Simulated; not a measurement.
## PaO in the rocksalt structure

**The experiment.** The Crystallography Open Database holds a cell as deposited of cubic PaO (space group Fm-3m), temperature not stated (1975): a = 4.923 Å, 14.91 Å³/atom.

Computed with an electronic-structure code (plane waves, PAW, 420 eV cutoff): PBE, scalar-relativistic, collinear spin, Γ-centred 12×12×12 mesh, 0.05 eV Gaussian smearing. The datasets are the program's generated set soft_2.

```cif
data_structure
_symmetry_space_group_name_H-M 'P 1'
_symmetry_Int_Tables_number 1
_cell_length_a 3.4891
_cell_length_b 3.4891
_cell_length_c 3.4891
_cell_angle_alpha 60.000
_cell_angle_beta 60.000
_cell_angle_gamma 60.000
_cell_volume 30.04
loop_
_atom_site_label
_atom_site_type_symbol
_atom_site_fract_x
_atom_site_fract_y
_atom_site_fract_z
_atom_site_occupancy
Pa1 Pa 0.50000 0.50000 0.50000 1
O1 O 0.00000 0.00000 0.00000 1
```

The start was a prototype's sites filled with these elements; the Crystallography Open Database holds the compound in this structure.

Magnetic state: ferromagnetic, site spin moments Pa 0.31 μB.

The cell above was scaled in volume, its shape and atoms being fixed by the lattice's symmetry. Energies are counted from the cell above.

```
V (Å³/atom)  ΔE (meV/atom)  P (GPa)  largest moment (μB)
      14.19           30.9     12.7                 0.29
      14.42           15.8      8.9                 0.30
      14.72              ?        ?                    ?
      15.02            0.0      0.0                 0.31
      15.32            3.6     -3.7                 0.31
      15.62           13.5     -6.8                 0.31
      16.07           39.0    -11.0                 0.31
      16.52           74.8    -14.5                 0.30
```

(1) Fill in the withheld row.

(2) What do the points give for the equilibrium volume, the bulk modulus and its pressure derivative (third-order Birch–Murnaghan)?

Answers:

(1) ΔE (meV/atom): 3.7, P (GPa): 4.2, largest moment (μB): 0.30.

(2) V0 = 15.01 Å³/atom, B0 = 195 GPa, B0′ = 5.4.

B0·V0 = 194.7 GPa × 15.01 Å³ = 18.25 eV/atom sets the scale: near the minimum ΔE ≈ ½ B0 V0 x², with x = V/V0 − 1, and a pressure of 1.9 GPa squeezes the volume by about 1 %. At the ends of the curve: x = −5.5 % predicts 27.4 meV/atom and the run gives 30.9; x = +10.0 % predicts 91.7 meV/atom and the run gives 74.8. The curve is steeper than the parabola on the compressed side and flatter on the expanded side: the bulk modulus rises with pressure.

**Against experiment.** PBE gives 4.934 Å and 15.02 Å³/atom, +0.7 % in volume (+0.2 % in length) from the database's cell. PBE usually overestimates volumes by a few per cent.

Scalar-relativistic only: spin–orbit splittings of the heavy atoms' levels are missing. Site moments are of spin, integrated over atomic spheres. The run is a metal.

Timing: 8 of the runs behind this (inputs of 2 atoms) took 4.6 to 13 s of wall time each (median 5.3 s), on 2 threads (processor not recorded). The program was a development build.
